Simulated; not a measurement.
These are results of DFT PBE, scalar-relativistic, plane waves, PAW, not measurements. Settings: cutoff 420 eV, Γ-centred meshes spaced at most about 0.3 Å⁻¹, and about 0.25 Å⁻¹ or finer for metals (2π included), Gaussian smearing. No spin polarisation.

Temperature and zero-point effects are left out.

Task: Order these relaxed structures of Hg2S by energy, lowest first, with the energy over the lowest of them.
A.

```xyz
3
Lattice="-2.6444 2.6444 3.6807 2.6444 -2.6444 3.6807 2.6444 2.6444 -3.6807" Properties=species:S:1:pos:R:3 pbc="T T T"
Hg    0.0000    0.0000    4.9755
Hg    0.0000    0.0000    2.3858
S     0.0000    0.0000    0.0000
```

B.

```xyz
6
Lattice="3.9200 0.0000 0.0000 -1.9600 3.3948 0.0000 0.0000 0.0000 10.6519" Properties=species:S:1:pos:R:3 pbc="T T T"
Hg    0.0000    2.2632    4.3437
Hg    1.9600    1.1316    9.6696
Hg    0.0000    2.2632    0.9823
Hg    1.9600    1.1316    6.3083
S     0.0000    0.0000    2.6630
S     0.0000    0.0000    7.9889
```

C.

```xyz
6
Lattice="0.0000 6.2267 6.2267 6.2267 0.0000 6.2267 6.2267 6.2267 0.0000" Properties=species:S:1:pos:R:3 pbc="T T T"
Hg    7.7834    7.7834    7.7834
Hg    7.7834    4.6700    4.6700
Hg    4.6700    4.6700    7.7834
Hg    4.6700    7.7834    4.6700
S     6.2267    6.2267    6.2267
S     9.3400    9.3400    9.3400
```

D.

```xyz
3
Lattice="5.2629 0.0000 0.0000 0.0000 5.2629 0.0000 0.0000 0.0000 5.4880" Properties=species:S:1:pos:R:3 pbc="T T T"
Hg    2.6314    0.0000    0.0000
Hg    0.0000    2.6314    0.0000
S     0.0000    0.0000    0.0000
```

Result: B (0 meV/atom), D (99 meV/atom), A (125 meV/atom), C (274 meV/atom). Forms: B P6_3/mmc; D P4/mmm; A I4/mmm; C anti-beta-cristobalite type, Fd-3m. Counting S atoms around Hg (those within 1.25 times the shortest such distance or 1.15 times the sum of covalent radii; the shortest distance is added where it is long for a bond): B has Hg 3 from 2.8 Å; D has Hg 2; A has Hg 1; C has Hg 2. All come from invented guesses. Even the lowest of the cells shown lies +0.06 eV/atom against the elements.

For metals, differences of a few meV/atom aren't resolved. Weakly bound directions are ill-defined at this level, which has no dispersion term (P4/mmm, I4/mmm), and this can change margins and order among such cells. These runs have no spin–orbit coupling, which can matter for Hg. Cells relaxed within their symmetry can be saddle points. Some types were kept out of the candidates beforehand, so the set may lack a known form.
